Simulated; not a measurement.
This is a single-point calculation with a PAW code on SrZrO3, cubic perovskite; the level of theory is r2SCAN. The cell was relaxed with r2SCAN and then strained (uniaxial +2.0 % along z, other directions held), with the atoms relaxed again with r2SCAN; k points keep the names of the unstrained zone.

The input:
```yaml
crystal:
  lattice:
    - [4.1476675949, 0.0, 0.0]
    - [0.0, 4.1476675949, 0.0]
    - [0.0, 0.0, 4.2306209468]
  atoms:
    - { symbol: Sr, position: [0.0, 0.0, 0.0] }
    - { symbol: Zr, position: [0.5, 0.5, 0.5] }
    - { symbol: O, position: [0.5, 0.5, 0.0] }
    - { symbol: O, position: [0.5, 0.0, 0.5] }
    - { symbol: O, position: [0.0, 0.5, 0.5] }
kpoints:
  mp_grid: { grid: [6, 6, 6] }
  band_path:
    path: [[0.0, 0.0, 0.0], [0.0, 0.5, 0.0], [0.5, 0.5, 0.0], [0.5, 0.5, 0.5]]
    npoints: 1
hamiltonian:
  xc: r2scan
scf:
  occupations: { method: fixed }
  n_extra_bands: 5
output:
  forces: true
  stress: true
  eigenvalues: true
  write_density: true
  write_potential: true
  elf: true
  volumetric_format: npy
```

Run as `dft run input.yaml --threads 2 --pin off --max-ram 20275MiB --backend cpu --events-out ev --progress --plain --runs-dir out`. It took 5.1 s on 2 threads of AMD EPYC 7R13 Processor (Zen 3), with other jobs on the host, load about 1.9 per core; peak host memory 0.74 GiB.

The output, standing remarks left out:
```
Functional definition: r2SCAN
Crystal: 5 atoms, lattice volume = 72.780 Å³
Basis set: ecut = 500 eV, 1863 PW (Γ)
Bands: 25, of which v1, the nominal top of the filled ones, is band 20 counted from 1 (19 counted from 0)
Symmetry: 16 space group operations
Space group: P4/mmm (ITA 123)
k-points: 40 of 216
preconditioner: auto → Resta (q_TF=auto, 2.469 Å⁻¹)  ε∞=3.3  [insulator: Δε(μ)=4.077 eV  ℏωp=26.1 eV]
SCF 1 converged in 8 iterations: F = -9465.783988 eV  dr2 = 3.20e-9
Free energy (F): -9465.783988 eV
Fermi energy:    8.488964 eV
--- Stress (GPa, compression-positive) ---
       -1.537276       0.000000       0.000000
        0.000000      -1.537276       0.000000
        0.000000       0.000000      -6.172972
  P = ⅓ Tr σ = -3.0825 GPa (-30.825 kbar)
--- Band table (eV; the first three rows and the last of 40) ---
  k-point 0: bands = […, 7.4186, 7.4865, 7.4865, 8.1026, 8.1448, 8.1448, 12.2946, 12.2946, 12.3753, 13.6626, …]
  k-point 1: bands = […, 7.2690, 7.2731, 7.2731, 7.3792, 8.0841, 8.0841, 12.4571, 12.8386, 12.8386, 14.1812, …]
  k-point 2: bands = […, 6.5739, 6.8734, 6.8734, 6.9989, 8.0182, 8.0182, 12.6403, 13.9589, 13.9589, 14.9493, …]
  k-point 39: bands = […, 4.9904, 5.1111, 5.1111, 8.4551, 8.4551, 8.4890, 15.1552, 15.1552, 15.2525, 16.0696, …]
```

The rows of the band table are 0: (0, 0, 0) = Γ, 1: (0, 0, 1/6), 2: (0, 0, 1/3), 39: (-1/2, -1/2, -1/2) = R.

bands.tsv, columns around the gap (it counts bands from 0):
```tsv
# k_distance	band_15	band_16	band_17	band_18	band_19	band_20	band_21	band_22	band_23
# fermi_ev = 8.488964
# [0, 0, 0] at k_distance = 0.000000
# [0, 0.5, 0] at k_distance = 0.757436
# [0.5, 0.5, 0] at k_distance = 1.514872
# [0.5, 0.5, 0.5] at k_distance = 2.257456
# levels_relative_to = fermi_ev
0.000	-1.002	-1.002	-0.386	-0.344	-0.344	3.806	3.806	3.886	5.174
0.757	-1.945	-1.809	-1.609	-0.540	-0.496	4.224	6.340	6.364	6.938
1.515	-2.426	-1.375	-1.375	-0.892	-0.056	6.333	6.333	7.102	7.187
2.257	-3.378	-3.378	-0.034	-0.034	0.000	6.666	6.666	6.764	7.581
```
In order the rows are Γ, X, M, R.

Planar averages along the third cell vector, from rho_z.tsv and v_z.tsv (valence density with its augmentation; electrostatic potential energy of an electron, of which only differences have a meaning):
```csv
z (Å),ρ (e/Å³),v_es (eV)
0.00,0.769,-4.87
0.26,0.669,-1.94
0.53,0.419,4.32
0.79,0.217,8.78
1.06,0.154,9.69
1.32,0.254,8.58
1.59,0.584,3.98
1.85,1.068,-1.60
2.25,1.235,-3.37
2.51,0.830,0.97
2.78,0.387,6.84
3.04,0.180,9.38
3.31,0.167,9.50
3.57,0.303,7.11
3.83,0.551,1.07
4.10,0.744,-4.10
```

With r2SCAN the valence top lies at R and the conduction bottom at Γ, 3.81 eV higher; the smallest vertical gap, at Γ, is 4.15 eV. With the atoms held, the mean pressure is -3.08 GPa (compression positive).

The values are computed, spin-unpolarised, and not measurements.

Spin-orbit coupling is left out.
